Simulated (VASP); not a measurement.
Runs of VASP 6.6.1 on CaBrCl. The cell holds a slab with vacuum, 3 atoms: a = 4.139 Å, b = 4.139 Å, c = 32.000 Å, α = 90.00°, β = 90.00°, γ = 120.00°. The cell was built by a generator and needn't be a form met in nature.

| task | cell | k mesh for the DOS | occupations for the DOS | gap on the mesh (eV) | largest force (eV/Å) |
| --- | --- | --- | --- | --- | --- |
| relaxation of the atoms | atoms relaxed from: biaxial strain -0.040, atoms relaxed | - | - | (a) | 0.01 |
| single point | biaxial strain -0.040, atoms relaxed | - | - | 4.77 | 0.02 |
| single point | biaxial strain +0.040, atoms relaxed | - | - | 5.37 | 0.01 |
| single point | as given | - | - | 5.13 | 0.02 |
| relaxation of the atoms | atoms relaxed from: biaxial strain +0.040, atoms relaxed | - | - | 5.37 | 0.01 |

Alike in all rows: level PBE+D3(BJ); potentials or basis VASP PAW PBE potentials, release 64 (Ca_sv, Cl, Br); no spin polarisation; k mesh 6 × 6 × 1; cutoff (eV) 520; smearing gaussian 0.02 eV.

Estimate the missing entries.

(a) 4.75.

A k mesh can miss the band edges, and the runs leave out spin-orbit coupling on Br.

Wall-clock times with 3 atoms in the input: PBE+D3(BJ) single point (3 runs), 5.3 to 6.5 min each; PBE+D3(BJ) relaxation (2 runs), 14 min each. They ran on one MPI rank of AMD EPYC 7R43 (Zen 3). Launch command: `mpirun -np 1 vasp_std > vasp.out`. The times give a sense of scale, and aren't a controlled comparison. The hosts were shared, so the times are rough.
